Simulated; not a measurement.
Computed with DFT PBE, scalar-relativistic, plane waves, PAW. Settings: cutoff 420 eV, Γ-centred meshes spaced at most about 0.3 Å⁻¹, and about 0.25 Å⁻¹ or finer for metals (2π included), Gaussian smearing. No spin polarisation.

These are static total energies at zero pressure.

Question: Order these relaxed structures of InGaTe3 by energy, lowest first, with the energy over the lowest of them.
A.

```cif
data_structure
_symmetry_space_group_name_H-M 'P6mm'
_symmetry_Int_Tables_number 183
_cell_length_a 5.3743
_cell_length_b 5.3743
_cell_length_c 8.8693
_cell_angle_alpha 90.000
_cell_angle_beta 90.000
_cell_angle_gamma 120.000
_cell_volume 221.85
loop_
_atom_site_label
_atom_site_type_symbol
_atom_site_symmetry_multiplicity
_atom_site_Wyckoff_symbol
_atom_site_fract_x
_atom_site_fract_y
_atom_site_fract_z
_atom_site_occupancy
In1 In 1 a 0.00000 0.00000 0.46300 1
Ga1 Ga 1 a 0.00000 0.00000 0.15793 1
Te1 Te 2 b 0.33333 0.66667 0.57309 1
Te2 Te 1 a 0.00000 0.00000 0.88775 1
```

B.

```cif
data_structure
_symmetry_space_group_name_H-M 'Pm-3m'
_symmetry_Int_Tables_number 221
_cell_length_a 5.4703
_cell_length_b 5.4703
_cell_length_c 5.4703
_cell_angle_alpha 90.000
_cell_angle_beta 90.000
_cell_angle_gamma 90.000
_cell_volume 163.69
loop_
_atom_site_label
_atom_site_type_symbol
_atom_site_symmetry_multiplicity
_atom_site_Wyckoff_symbol
_atom_site_fract_x
_atom_site_fract_y
_atom_site_fract_z
_atom_site_occupancy
In1 In 1 b 0.50000 0.50000 0.50000 1
Ga1 Ga 1 a 0.00000 0.00000 0.00000 1
Te1 Te 3 d 0.50000 0.00000 0.00000 1
```

C.

```cif
data_structure
_symmetry_space_group_name_H-M 'P6/mmm'
_symmetry_Int_Tables_number 191
_cell_length_a 6.3327
_cell_length_b 6.3327
_cell_length_c 5.5295
_cell_angle_alpha 90.000
_cell_angle_beta 90.000
_cell_angle_gamma 120.000
_cell_volume 192.04
loop_
_atom_site_label
_atom_site_type_symbol
_atom_site_symmetry_multiplicity
_atom_site_Wyckoff_symbol
_atom_site_fract_x
_atom_site_fract_y
_atom_site_fract_z
_atom_site_occupancy
In1 In 1 a 0.00000 0.00000 0.00000 1
Ga1 Ga 1 b 0.00000 0.00000 0.50000 1
Te1 Te 3 g 0.50000 0.00000 0.50000 1
```

Answer: B (0 meV/atom), C (74 meV/atom), A (169 meV/atom). Forms: B cubic perovskite type, Pm-3m; C P6/mmm; A P6mm. Counting Te atoms around Ga and In (those within 1.25 times the shortest such distance or 1.15 times the sum of covalent radii; a plus sign parts nearer from farther groups; the shortest distance is added where it is long for a bond): B has In 12 from 3.9 Å, Ga 6; C has In 12 from 4.2 Å, Ga 6 from 3.2 Å; A has In 6+1, Ga 1. All come from invented guesses. The lowest form computed isn't among them: it has space group R-3m (No. 166), 38.0 Å³/atom and lies 22 meV/atom below the best shown. Even the lowest of the cells shown lies +0.14 eV/atom against the elements.

Spin–orbit coupling, which can matter for Te, is left out. Cells relaxed within their symmetry can be saddle points. Some structure types and database cells were kept out of the candidates from the start, so a known form may be missing.
